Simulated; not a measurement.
## Structure search for VSeS₄

The calculation used DFT PBE, scalar-relativistic, plane waves, PAW. All cells share a 420 eV cutoff and Γ-centred k meshes spaced at most about 0.3 Å⁻¹ (about 0.25 or finer for metals, 2π included). Spin is collinear in cells that carry moments; the others ran without spin or lost their moments.

Formation energies are uncorrected and refer to the elements' standard structures at the same level.

All energies are static (0 K, no zero-point motion). Larger cells and other orderings weren't all tried, so the list isn't exhaustive. Weakly bound directions are ill-defined at this level, which has no dispersion term (P4/mmm), and this can change margins and order among such cells. In P-6m2 an odd number of electrons in the primitive cell allows no gap without spin; a larger cell or a magnetic state could open one. No Hubbard U is applied to the 3d shell of V. The reference forms of S and Se are held partly by dispersion forces, which this level lacks. Another magnetic order may lie lower.

Invented guesses were relaxed alike, and ends that match in structure, energy and magnetic state were merged. ΔE counts from the first row. Coordination counts S or Se atoms around V (for each partner element, those within 1.25 times its shortest distance or 1.15 times the sum of covalent radii, where it is the nearest in units of that sum or under 1.3). The ends were matched against large subsets of the Crystallography Open Database and the Materials Project, so a missing match doesn't prove that a structure is unreported.

```json
{"#": "1", "reached from": "Si4MoW type (P4/mmm)", "type and space group": "P4/mmm (No. 123)", "atoms": "6", "Å³/atom": "19.8", "coordination": "V 8", "ΔE (meV/atom)": "0", "gap on mesh (eV)": "0.00", "moments": "parallel, 0.5 μB", "in databases": "no match"}
{"#": "2", "reached from": "ErAlCu4 type (P-6m2)", "type and space group": "P-6m2 (No. 187)", "atoms": "6", "Å³/atom": "16.6", "coordination": "V 12", "ΔE (meV/atom)": "250", "gap on mesh (eV)": "0.00", "moments": "none", "in databases": "no match"}
{"#": "3", "reached from": "ZrNi4Sn type (F-43m)", "type and space group": "F-43m (No. 216)", "atoms": "6", "Å³/atom": "17.1", "coordination": "V 16", "ΔE (meV/atom)": "724", "gap on mesh (eV)": "0.00", "moments": "opposed, unequal moments (V +2.5, Se -0.5 μB)", "in databases": "no match"}
```

The lowest: Space group P4/mmm (No. 123), tetragonal, a = 2.952 Å, c = 13.660 Å. V has 8 S at 2.51 Å and 4 V at 2.95 Å; Se has 8 S at 2.72 Å and 4 Se at 2.95 Å; S on its first site is surrounded by 4 V at 2.51 Å and 5 S at 2.80–2.95 Å; around S on its second site lie 4 Se at 2.72 Å, 4 S at 2.95 Å and 1 S at 3.47 Å. Its energy over the elements is +0.23 eV/atom. The separate elements lie lower, so it is unstable against them. An observed structure of this formula, if there is one, may be missing.

```cif
data_structure
_symmetry_space_group_name_H-M 'P 1'
_symmetry_Int_Tables_number 1
_cell_length_a 2.9521
_cell_length_b 2.9521
_cell_length_c 13.6598
_cell_angle_alpha 90.000
_cell_angle_beta 90.000
_cell_angle_gamma 90.000
_cell_volume 119.04
loop_
_atom_site_label
_atom_site_type_symbol
_atom_site_fract_x
_atom_site_fract_y
_atom_site_fract_z
_atom_site_occupancy
V1 V 0.00000 0.00000 0.00000 1
Se1 Se 0.50000 0.50000 0.50000 1
S1 S 0.50000 0.50000 0.10235 1
S2 S 0.00000 0.00000 0.62712 1
S3 S 0.00000 0.00000 0.37288 1
S4 S 0.50000 0.50000 0.89765 1
```

The second: Space group P-6m2 (No. 187), hexagonal, a = 4.886 Å, c = 4.806 Å. Around V lie 9 S at 2.75–2.82 Å and 3 Se at 2.82 Å; Se is surrounded by 3 S at 2.82 Å and 3 V at 2.82 Å; S on a site of symmetry -6m2 has 3 Se at 2.82 Å, 3 V at 2.82 Å and 6 S at 2.83 Å; around S on a site of symmetry mm2 lie 2 S at 2.31 Å, 2 S at 2.58 Å, 2 V at 2.75 Å and 2 S at 2.83 Å. Counting S or Se atoms around V, the first has V 8 and the second has V 12. The second holds S–S units of three or more atoms (shortest 2.31 Å); in the first the shortest S–S distance is 2.80 Å. Cells relaxed within their symmetry can be saddle points.

Space group P-6m2 (No. 187). a = 4.886 Å, b = 4.886 Å, c = 4.806 Å, α = 90.00°, β = 90.00°, γ = 120.00°
```
atom  site  symmetry       x       y       z
   V    1a      -6m2  0.0000  0.0000  0.0000
  Se    1e      -6m2  0.6667  0.3333  0.0000
   S    1c      -6m2  0.3333  0.6667  0.0000
   S    3k       mm2  0.6847  0.8424  0.5000
```

Some types were kept out of the candidates beforehand, so the set may lack a known form.
